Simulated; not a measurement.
Input

```yaml
crystal:
  lattice:
    - [2.7760143388, 0.0, 0.0]
    - [-1.3880071694, 2.4040989387, 0.0]
    - [0.0, 0.0, 4.6257974714]
  atoms:
    - { symbol: Pd, position: [0.3333333333, 0.6666666667, 0.25] }
    - { symbol: Pd, position: [0.6666666667, 0.3333333333, 0.75] }
hamiltonian:
  xc: pbe
  pseudopotentials:
    kind: paw
    paw:
      Pd: "pseudopotentials/Pd.paw"
basis:
  ecutwfc: 420
  fft_grid_basis: typed
kpoints:
  mp_grid: { grid: [21, 21, 11], shift: [0, 0, 0] }
magnetization:
  spin_polarized: false
scf:
  occupations: { method: fermi_dirac, width: 0.1 }
```

Terminal output

```
Engine: dft, x86_64-unknown-linux-gnu
Pseudopotentials: kind: paw
Pseudopotential: Pd, paw, valence charge 18, recommended cutoff 420 eV (normal) 
Functional definition: PBE
  parameter kappa = 0.804
  parameter beta = 0.06672455060314922
  exchange = pbe_x(kappa = kappa, mu = beta*pi^2/3)
  correlation = pbe_c(beta = beta)
Crystal: 2 atoms, lattice volume = 30.872 Å³
Basis set: ecut = 420 eV, 591 PW (Γ)
Bands: 22, of which v1, the nominal top of the filled ones, is band 18 counted from 1 (17 counted from 0)
Symmetry: 24 space group operations
Space group: P63/mmc (ITA 194), of the structure as read, at distance tolerance 3.1e-5 Å
k-points: 288 of 4851
Non-local potential: Pd, projectors of the file, l = 0: 2, l = 1: 2, l = 2: 2, l = 3: 1
PAW form: soft (Blöchl's): semilocal exchange-correlation on the pseudo side does not see the compensation charge
PAW one-centre angular grid: Pd, 590 points (default); XC on 64 Gauss nodes
Initial density: superposition of atomic densities (neutral atoms: chi_scale 0, normalization atom), corrected by the library's trained network
Initial wavefunctions: pseudopotential atomic-orbital guess
Functional: x = pbe(κ = 0.804, μ = 0.2195149727645171), c = pbe(β = 0.06672455060314922)
SCF iter   1: F=—  HF=-13945.712169 eV  |F-HF|=—  |Δ(HF+E_count)|=         —  Δρ=3.91e-3  dr2=2.46e-3  ethr=1.77e-3  ⟨swp⟩=5.0  Hψ=28558  notcnv=0
SCF iter   2: F=—  HF=-13945.712533 eV  |F-HF|=—  |Δ(HF+E_count)|=   3.65e-4  Δρ=1.85e-3  dr2=4.66e-4  ethr=6.83e-6  ⟨swp⟩=1.1  Hψ=8865  notcnv=0
SCF iter   3: F=—  HF=-13945.712892 eV  |F-HF|=—  |Δ(HF+E_count)|=   3.58e-4  Δρ=4.02e-4  dr2=2.09e-5  ethr=1.29e-6  ⟨swp⟩=2.2  Hψ=8435  notcnv=0
SCF iter   4: F=—  HF=-13945.712916 eV  |F-HF|=—  |Δ(HF+E_count)|=   2.41e-5  Δρ=5.16e-5  dr2=2.93e-7  ethr=5.81e-8  ⟨swp⟩=2.0  Hψ=8755  notcnv=0
iter 5 did not close the SCF: its close was put off for the readings that it lacked (scf_convergence_deferred on its scf_iter line)
SCF iter   5: F=-13945.712916 eV  HF=-13945.712916 eV  |F-HF|=1.76e-8  |Δ(HF+E_count)|=   2.23e-7  Δρ=1.31e-5  dr2=2.88e-8  ethr=8.14e-10  ⟨swp⟩=2.4  Hψ=10636  notcnv=0
SCF iter   6: F=-13945.712916 eV  HF=-13945.712916 eV  |F-HF|=3.00e-10  |Δ(HF+E_count)|=   2.04e-8  Δρ=2.61e-6  dr2=1.96e-9  ethr=8.00e-11  ⟨swp⟩=1.0  Hψ=15892  notcnv=0
SCF 1 converged in 6 iterations: F = -13945.712916 eV  dr2 = 1.96e-9
SCF converged after 6 iterations
Free energy (F): -13945.712916 eV
Harris-Foulkes:  -13945.712916 eV  (|F-HF|=3.00e-10)
Internal energy: -13945.571016 eV  (E = F + TS)
E sigma→0 (E₀):  -13945.641966 eV
Entropy (-TS):   -0.141901 eV (-70.950 meV/atom)
Fermi energy:    18.666993 eV
--- Per-component energies (eV) ---
  E_band       = -308.977882
  E_kinetic    = 1026.180447
  E_local      = -3626.675362  (includes V_loc(G=0)·N_el)
  E_nonlocal   = 434.663629
  E_hartree    = 1469.091022
  E_xc         = -336.783315
  E_vxc        = -422.474389  (∫ρ·V_xc dr)
  E_paw        = -7500.508536  (= ΣΔE_a)
  E_vpaw       = -658.853610  (= ΣTr[D̂ρ^β])
  E_aug_tail   = 0.000454  (compensation charges beyond the density's cutoff)
  E_ewald      = -5411.539354
  E_smearing   = -0.141901  (= −TS)
  E_closure    = 0.000000  (closes the sum)
  Σ components = -13945.712916   (vs F -13945.712916, Δ=0.00e0)
```

Time and hardware: the run behind this (2 atoms in its input) took 14 s of wall time on one thread (processor not recorded). The program was a development build.
